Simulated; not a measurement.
Computed with an electronic-structure code, DFT PBE, scalar-relativistic, plane waves, PAW. Settings: cutoff 420 eV, Γ-centred meshes spaced at most about 0.3 Å⁻¹ (2π included), Gaussian smearing. No spin polarisation.

Temperature and zero-point effects are left out.

Two relaxed structures of Cd3Se2S:

A.

```xyz
12
Lattice="4.3188 0.0000 0.0000 -2.1594 3.7402 0.0000 0.0000 0.0000 21.1548" Properties=species:S:1:pos:R:3 pbc="T T T"
Cd    0.0000    0.0000    3.6717
Cd    0.0000    0.0000   10.6278
Cd    0.0000    0.0000   17.5831
Cd    2.1594    1.2467    7.0026
Cd    2.1594    1.2467   13.9588
Cd    2.1594    1.2467    0.0495
Se    0.0000    0.0000   20.2677
Se    2.1594    1.2467    2.7334
Se    2.1594    1.2467    9.6916
Se    2.1594    1.2467   16.6483
S     0.0000    0.0000    6.2428
S     0.0000    0.0000   13.1992
```

B.

```xyz
6
Lattice="4.3156 0.0000 0.0000 -2.1578 3.7374 0.0000 0.0000 0.0000 10.5861" Properties=species:S:1:pos:R:3 pbc="T T T"
Cd    0.0000    2.4916    0.0031
Cd    2.1578    1.2458    6.9639
Cd    0.0000    0.0000    3.6249
Se    2.1578    1.2458    9.6474
Se    0.0000    2.4916    2.6802
S     0.0000    0.0000    6.1923
```

Question: Which form is favoured at zero pressure, and by what margin per atom?

Answer: They are level within the accuracy (under 1 meV/atom apart). A has Se and S ordered on wurtzite sites, space group P3m1 (No. 156), 28.5 Å³/atom and a gap of 0.60 eV on its mesh; B has Se and S ordered on zinc blende sites, space group P3m1 (No. 156), 28.5 Å³/atom and a gap of 0.56 eV. Counting S or Se atoms around Cd (for each partner element, those within 1.25 times its shortest distance or 1.15 times the sum of covalent radii, where it is the nearest in units of that sum or under 1.3), A and B both have Cd 4. Both come from invented guesses. Shaken at random and relaxed again, B came back.

Kohn–Sham gaps at this level usually fall short of measured ones. Cells without such a test can be saddle points.
